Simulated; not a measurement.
Computed with DFT PBE, scalar-relativistic, plane waves, PAW. All cells share a 420 eV cutoff and Γ-centred k meshes spaced at most about 0.3 Å⁻¹ (about 0.25 or finer for metals, 2π included). No spin polarisation.

All energies are static (0 K, no zero-point motion).

Two forms of Hf2ZrTe6 were relaxed alike.

A.

```cif
data_structure
_symmetry_space_group_name_H-M 'R-3:H'
_symmetry_Int_Tables_number 148
_cell_length_a 6.8949
_cell_length_b 6.8949
_cell_length_c 21.4809
_cell_angle_alpha 90.000
_cell_angle_beta 90.000
_cell_angle_gamma 120.000
_cell_volume 884.37
loop_
_atom_site_label
_atom_site_type_symbol
_atom_site_symmetry_multiplicity
_atom_site_Wyckoff_symbol
_atom_site_fract_x
_atom_site_fract_y
_atom_site_fract_z
_atom_site_occupancy
Zr1 Zr 3 a 0.00000 0.00000 0.00000 1
Hf1 Hf 6 c 0.33333 0.66667 0.33331 1
Te1 Te 18 f 0.33120 0.33329 0.25061 1
```

B.

```cif
data_structure
_symmetry_space_group_name_H-M 'P-31m'
_symmetry_Int_Tables_number 162
_cell_length_a 6.8949
_cell_length_b 6.8949
_cell_length_c 7.1580
_cell_angle_alpha 90.000
_cell_angle_beta 90.000
_cell_angle_gamma 120.000
_cell_volume 294.70
loop_
_atom_site_label
_atom_site_type_symbol
_atom_site_symmetry_multiplicity
_atom_site_Wyckoff_symbol
_atom_site_fract_x
_atom_site_fract_y
_atom_site_fract_z
_atom_site_occupancy
Zr1 Zr 1 a 0.00000 0.00000 0.00000 1
Hf1 Hf 2 c 0.66667 0.33333 0.00000 1
Te1 Te 6 k 0.33547 0.33547 0.75165 1
```

Task: Which placement of the atoms is lower in energy, and by how much?

Result: They are level within the accuracy (under 1 meV/atom apart). The two share one framework of sites and differ in which element sits where. A has Zr and Hf ordered on cadmium iodide sites, space group R-3 (No. 148), 32.8 Å³/atom and no gap on its mesh; B has Zr and Hf ordered on cadmium iodide sites, space group P-31m (No. 162), 32.7 Å³/atom and no gap. Counting Te atoms around Hf and Zr (those within 1.25 times the shortest such distance or 1.15 times the sum of covalent radii), A and B both have Hf 6, Zr 6. In A, Zr has 6 Te at 2.92 Å; around Hf lie 6 Te at 2.90 Å; around Te lie 2 Hf at 2.90 Å and 1 Zr at 2.92 Å. In B, Zr is surrounded by 6 Te at 2.92 Å; Hf is surrounded by 6 Te at 2.90 Å; Te has 2 Hf at 2.90 Å and 1 Zr at 2.92 Å. Both come from invented guesses.

The k mesh leaves some 4 meV/atom of noise in the energy of each metallic cell. Weakly bound directions are ill-defined at this level, which has no dispersion term (R-3, P-31m), and this can change margins and order among such cells. These runs have no spin–orbit coupling, which can matter for Hf and Te. Cells relaxed within their symmetry can be saddle points.
